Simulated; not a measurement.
## Phases of SnS at 22 GPa

Structure types of SnS are relaxed in primitive cells with their symmetry kept at 22 GPa, on PAW files; LAPW relaxes the small cells further and takes the PAW cell for the others (marked *). The enthalpy is E + pV at zero temperature, without zero-point motion. Only the types listed were tried, and differences under about 5 meV/atom are mesh noise. The real phase may be another.

All numbers are PBE results (scalar-relativistic) from the program, with Fermi–Dirac smearing of 0.08 eV, no spin polarisation. Methods: LAPW: all electrons, basis error target 0.5 meV/atom; PAW: frozen-core files, cutoff 420 eV.

k meshes: rocksalt 15×15×15, CsCl 14×14×14, zincblende 13×13×13, wurtzite 10×10×5, NiAs 10×10×6.

Spin–orbit coupling is left out, which matters for the heavy atoms.

Problem. Which type is lowest in enthalpy, and by how much?

Solution. CsCl, 46 meV/atom below distorted NiAs. The whole table:

```tsv
start type	ends as	a, b, c (Å)	V (Å³/atom)	H − H(lowest), LAPW (meV/atom)	same, PAW
rocksalt	rocksalt, Fm-3m	5.381, 5.381, 5.381	19.48	51.8	51.6
CsCl	CsCl, Pm-3m	3.270, 3.270, 3.270	17.48	0.0	0.0
zincblende	zincblende, F-43m	5.786, 5.786, 5.786	24.22	1188.1	1187.9
wurtzite*	flat h-MgO, P6_3/mmc	4.443, 4.443, 5.334	22.80	728.7	728.5
NiAs*	distorted NiAs, P6_3/mmc	3.379, 3.379, 7.468	18.46	46.3	46.3
```

Problem. Split the lead of CsCl over distorted NiAs into energy and pV.

Solution. For distorted NiAs less CsCl: ΔE = -88.0 meV/atom, and p·ΔV = 22 GPa × +0.9777 Å³ × 6.242 meV/(GPa·Å³) = +134.3 meV/atom, together 46.3 meV/atom. CsCl wins by its smaller volume, against the internal energy.

Cost: 10 timed runs behind this (inputs of 2 to 4 atoms) took 19 s to 2.1 min of wall time each (median 47 s), on one thread of Arm Neoverse V1. Launch command: `dft run input.yaml --threads 1 --pin off --max-ram 3584MiB --backend cpu --events-out ev --progress --plain --runs-dir out`. The hosts were shared, so the times are rough. The program was a development build.
